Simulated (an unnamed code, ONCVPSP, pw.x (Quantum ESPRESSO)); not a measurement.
**Equation-of-state test of one ONCV potential (Si (Z = 14))**

| Item | Value |
| --- | --- |
| Element | silicon (Si) |
| Generator | ONCVPSP 4.0.1.1 (patched build) |
| Type | optimised norm-conserving Vanderbilt (ONCV) |
| Functional | PBEsol |
| Relativity | scalar-relativistic |
| Frozen core | [Ne] |
| Valence charge | 4 |
| Reference configuration | 3s2 (charge +2) |
| Partial waves | 3s: rc 1.60 bohr, ncon 4, nbas 7, qcut 3.3 1/bohr, 2 projectors, debl 2.4 Ha; p scattering state at 0.25 Ha: rc 1.65 bohr, ncon 4, nbas 7, qcut 5.3 1/bohr, 2 projectors, debl 2.7 Ha; d scattering state at 0.4 Ha: rc 1.40 bohr, ncon 5, nbas 8, qcut 7.2 1/bohr, 2 projectors, debl 1.6 Ha |
| Local potential | polynomial inside 1.15 bohr (lpopt 5, dvloc0 2 Ha) |
| Core correction | none |

In the p channel the program set the typed energies aside and used 0.050, 2.750 Ha.

Crystal test: diamond Si in pw.x 7.5, no spin, 9³ k-points, Fermi–Dirac smearing 0.01 Ry, cutoffs 95/380 Ry. The reference is all-electron LAPW (unnamed code) with the same functional, mesh and smearing; V0 and B0 come from Birch–Murnaghan fits to the pressures at five volumes. Errors are pseudo minus all-electron; Δ is the rms difference of the E(V) curves that follow from these fits, minima aligned, over ±6 % about the mean V0. Mesh and smearing are coarse, so the numbers serve the comparison and aren't converged zero-temperature values; the lattice is a test structure that the element need not adopt.

All-electron: a0 = 5.432 Å (V0 = 20.04 Å³/atom), B0 = 93.4 GPa.

Task: How far does the potential miss the all-electron equation of state?

Result: mean pressure error (GPa): -1.14; a0 (Å): 5.410; a0 error (%): -0.41; B0 error (%): +0.9; Δ (meV/atom): 5.0.

| V (Å³/atom) | P all-electron (GPa) | P pseudo (GPa) |
| --- | --- | --- |
| 19.005 | 5.52 | 4.17 |
| 19.505 | 2.66 | 1.42 |
| 20.005 | 0.14 | -0.99 |
| 20.505 | -2.06 | -3.10 |
| 21.005 | -4.00 | -4.95 |

Task: At the middle volume, how do free energy and pressure move when the wave cutoff is lowered (ecutrho kept at four times it)?

Result:

```
cutoff (Ry)  shift of F (meV/atom)  shift of P (GPa)
         43                  +19.7             -0.01
         57                  +16.0             -0.12
         76                   +4.8             -0.14
```

Input at the middle volume:

```
&control
  calculation='scf', prefix='x', pseudo_dir='./', outdir='./tmp', tstress=.true., disk_io='low'
/
&system
  ibrav=0, nat=2, ntyp=1, ecutwfc=95, ecutrho=380, nbnd=11,
  occupations='smearing', smearing='fd', degauss=0.01
/
&electrons
  conv_thr=1e-09, mixing_beta=0.4, electron_maxstep=70
/
ATOMIC_SPECIES
Si 1.0 Si.UPF
CELL_PARAMETERS angstrom
  0.00000000 2.71464380 2.71464380
  2.71464380 0.00000000 2.71464380
  2.71464380 2.71464380 0.00000000
ATOMIC_POSITIONS crystal
Si 0.0000 0.0000 0.0000
Si 0.2500 0.2500 0.2500
K_POINTS automatic
9 9 9 0 0 0
```

```bash
pw.x < Si.scf.in > Si.scf.out
```

Lines of the output:

```
Message from routine setup:
     using ibrav=0 with symmetry is DISCOURAGED, use correct ibrav instead
     lattice parameter (alat)  =       7.2548  a.u.
     unit-cell volume          =     270.0009 (a.u.)^3
     number of electrons       =         8.00
     number of Kohn-Sham states=           11
     kinetic-energy cutoff     =      95.0000  Ry
     charge density cutoff     =     380.0000  Ry
     scf convergence threshold =      1.0E-09
     Exchange-correlation= PBESOL
     number of k points=    35  Fermi-Dirac smearing, width (Ry)=  0.0100
     iteration #  1     ecut=    95.00 Ry     beta= 0.40
     total energy              =     -15.83254451 Ry
     estimated scf accuracy    <       0.34301333 Ry
     iteration #  2     ecut=    95.00 Ry     beta= 0.40
     total energy              =     -15.80211119 Ry
     estimated scf accuracy    <       0.09336424 Ry
     iteration #  3     ecut=    95.00 Ry     beta= 0.40
     total energy              =     -15.81078626 Ry
     estimated scf accuracy    <       0.00214602 Ry
     iteration #  4     ecut=    95.00 Ry     beta= 0.40
     c_bands:  1 eigenvalues not converged
     total energy              =     -15.81069016 Ry
     estimated scf accuracy    <       0.00172927 Ry
     iteration #  5     ecut=    95.00 Ry     beta= 0.40
     total energy              =     -15.81086938 Ry
     estimated scf accuracy    <       0.00000064 Ry
     iteration #  6     ecut=    95.00 Ry     beta= 0.40
     c_bands:  1 eigenvalues not converged
     total energy              =     -15.81087449 Ry
     estimated scf accuracy    <       0.00000073 Ry
     iteration #  7     ecut=    95.00 Ry     beta= 0.40
     total energy              =     -15.81087455 Ry
     estimated scf accuracy    <          2.8E-09 Ry
     iteration #  8     ecut=    95.00 Ry     beta= 0.40
     total energy              =     -15.81087455 Ry
     estimated scf accuracy    <          2.8E-09 Ry
     iteration #  9     ecut=    95.00 Ry     beta= 0.40
     the Fermi energy is     6.3544 ev
!    total energy              =     -15.81087456 Ry
     estimated scf accuracy    <          4.7E-12 Ry
     smearing contrib. (-TS)   =      -0.00032296 Ry
     The total energy is F=E-TS. E is the sum of the following terms:
     one-electron contribution =       4.68557127 Ry
     hartree contribution      =       1.08319773 Ry
     xc contribution           =      -4.77817261 Ry
     ewald contribution        =     -16.80114799 Ry
     convergence has been achieved in   9 iterations
          total   stress  (Ry/bohr**3)                   (kbar)     P=       -9.87
```

The run at the middle volume (35 k-points, 9 iterations) took about 51 s on one core of a shared host (Neoverse-N1, 64 threads, 124 GiB, load 55).
